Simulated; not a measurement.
Computed with an electronic-structure code, DFT PBE, scalar-relativistic, plane waves, PAW. Settings: cutoff 420 eV, Γ-centred meshes spaced at most about 0.3 Å⁻¹, and about 0.25 Å⁻¹ or finer for metals (2π included), Gaussian smearing. No spin polarisation.

All energies are static (0 K, no zero-point motion).

Compare these two cells of Ga₂As, each relaxed at this level.

A.

```
CELL_PARAMETERS angstrom
3.15045 -2.56611 0.00000
3.15045 2.56611 0.00000
-2.48131 0.00000 7.61687
ATOMIC_POSITIONS crystal
Ga 0.70927 0.70927 0.85558
Ga 0.72133 0.72133 0.46394
Ga 0.29073 0.29073 0.14442
Ga 0.27867 0.27867 0.53605
As 0.90299 0.90299 0.20267
As 0.09701 0.09701 0.79734
```

B.

```
CELL_PARAMETERS angstrom
0.00000 3.26583 3.26583
3.26583 0.00000 3.26583
3.26583 3.26583 0.00000
ATOMIC_POSITIONS crystal
Ga 0.25000 0.25000 0.25000
Ga 0.75000 0.75000 0.75000
As 0.00000 0.00000 0.00000
```

Question: Which would you expect to be lower, and how large is the difference?

Answer: A is lower, by 115 meV/atom. A has space group C2/m (No. 12), 20.5 Å³/atom and no gap on its mesh; B has the anti-fluorite type, space group Fm-3m (No. 225), 23.2 Å³/atom and no gap. Counting As atoms around Ga (those within 1.25 times the shortest such distance or 1.15 times the sum of covalent radii; a plus sign parts nearer from farther groups; a slash parts the counts of unlike sites), A has Ga 1+1/4 and B has Ga 4. The denser one is the lower, and pressure would at first widen the difference. In A, around Ga on its first site lie 4 As at 2.63–2.67 Å; Ga on its second site has 2 Ga at 2.63 Å, 1 As at 2.68 Å, 1 As at 2.97 Å and 3 Ga at 3.02–3.16 Å; As is surrounded by 5 Ga at 2.63–2.68 Å and 1 Ga at 2.97 Å. In B, around Ga lie 4 As at 2.83 Å and 6 Ga at 3.27 Å; As is surrounded by 8 Ga at 2.83 Å. Origin: A, invented, then shaken at random and relaxed again; B, invented. Shaken at random and relaxed again, B falls into A, 115 meV/atom lower, so it is a saddle point or a shallow minimum.

In Fm-3m an odd number of electrons in the primitive cell allows no gap without spin; a larger cell or a magnetic state could open one. Cells without such a test can be saddle points.
